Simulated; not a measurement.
Level of theory: DFT PBE, scalar-relativistic, plane waves, PAW. All cells share a 420 eV cutoff and Γ-centred k meshes spaced at most about 0.3 Å⁻¹ (about 0.25 or finer for metals, 2π included). No spin polarisation.

Temperature and zero-point effects are left out.

Compare these two cells of Nb2Sb3F, each relaxed at this level.

1.

```cif
data_structure
_symmetry_space_group_name_H-M 'Pmm2'
_symmetry_Int_Tables_number 25
_cell_length_a 2.9842
_cell_length_b 5.1603
_cell_length_c 9.6049
_cell_angle_alpha 90.000
_cell_angle_beta 90.000
_cell_angle_gamma 90.000
_cell_volume 147.91
loop_
_atom_site_label
_atom_site_type_symbol
_atom_site_symmetry_multiplicity
_atom_site_Wyckoff_symbol
_atom_site_fract_x
_atom_site_fract_y
_atom_site_fract_z
_atom_site_occupancy
Nb1 Nb 1 b 0.00000 0.50000 0.91953 1
Nb2 Nb 1 a 0.00000 0.00000 0.61053 1
Sb1 Sb 1 c 0.50000 0.00000 0.88190 1
Sb2 Sb 1 c 0.50000 0.00000 0.35283 1
Sb3 Sb 1 d 0.50000 0.50000 0.65197 1
F1 F 1 d 0.50000 0.50000 0.08324 1
```

2.

```cif
data_structure
_symmetry_space_group_name_H-M 'P-1'
_symmetry_Int_Tables_number 2
_cell_length_a 3.6052
_cell_length_b 5.3600
_cell_length_c 6.6608
_cell_angle_alpha 80.665
_cell_angle_beta 80.733
_cell_angle_gamma 74.839
_cell_volume 121.63
loop_
_atom_site_label
_atom_site_type_symbol
_atom_site_symmetry_multiplicity
_atom_site_Wyckoff_symbol
_atom_site_fract_x
_atom_site_fract_y
_atom_site_fract_z
_atom_site_occupancy
Nb1 Nb 2 i 0.98657 0.67538 0.77789 1
Sb1 Sb 2 i 0.64827 0.23710 0.88700 1
Sb2 Sb 1 f 0.50000 0.00000 0.50000 1
F1 F 1 g 0.00000 0.50000 0.50000 1
```

**Question.** Which would you expect to be lower, and how large is the difference?

**Answer.** Cell 2 is lower, by 80 meV/atom. Cell 1 has space group Pmm2 (No. 25), 24.7 Å³/atom and no gap on its mesh; cell 2 has space group P-1 (No. 2), 20.3 Å³/atom and no gap. Cell 1 holds Sb–Sb chains (shortest 2.98 Å); in cell 2 the shortest Sb–Sb distance is 3.09 Å, near bonding range too. In cell 1, Nb on its first site is surrounded by 2 F at 2.17 Å, 6 Sb at 2.97–3.00 Å and 2 Nb at 2.98 Å; Sb on its first site is surrounded by 2 Sb at 2.98 Å, 6 Nb at 3.00 Å, 2 F at 3.22 Å and 2 Sb at 3.40 Å; F has 2 Nb at 2.17 Å, 2 F at 2.98 Å and 2 Sb at 3.22 Å; 3 more sites not described. In cell 2, Nb has 1 F at 2.20 Å and 7 Sb at 2.82–3.10 Å; around Sb on a site of symmetry 1 lie 5 Nb at 2.86–3.10 Å, 1 F at 2.99 Å, 7 Sb at 3.09–3.76 Å and 1 F at 3.62 Å; F is surrounded by 2 Nb at 2.20 Å, 2 Sb at 2.81 Å, 2 Sb at 2.99 Å, 4 Sb at 3.60–3.62 Å and 2 F at 3.61 Å; 1 more site not described. Both come from invented guesses.

Weakly bound directions are ill-defined at this level, which has no dispersion term (Pmm2), and this can change margins and order among such cells. Spin–orbit coupling, which can matter for Sb, is left out. A magnetic state wasn't ruled out in cells without spin, among them Pmm2, P-1. Cells relaxed within their symmetry can be saddle points.
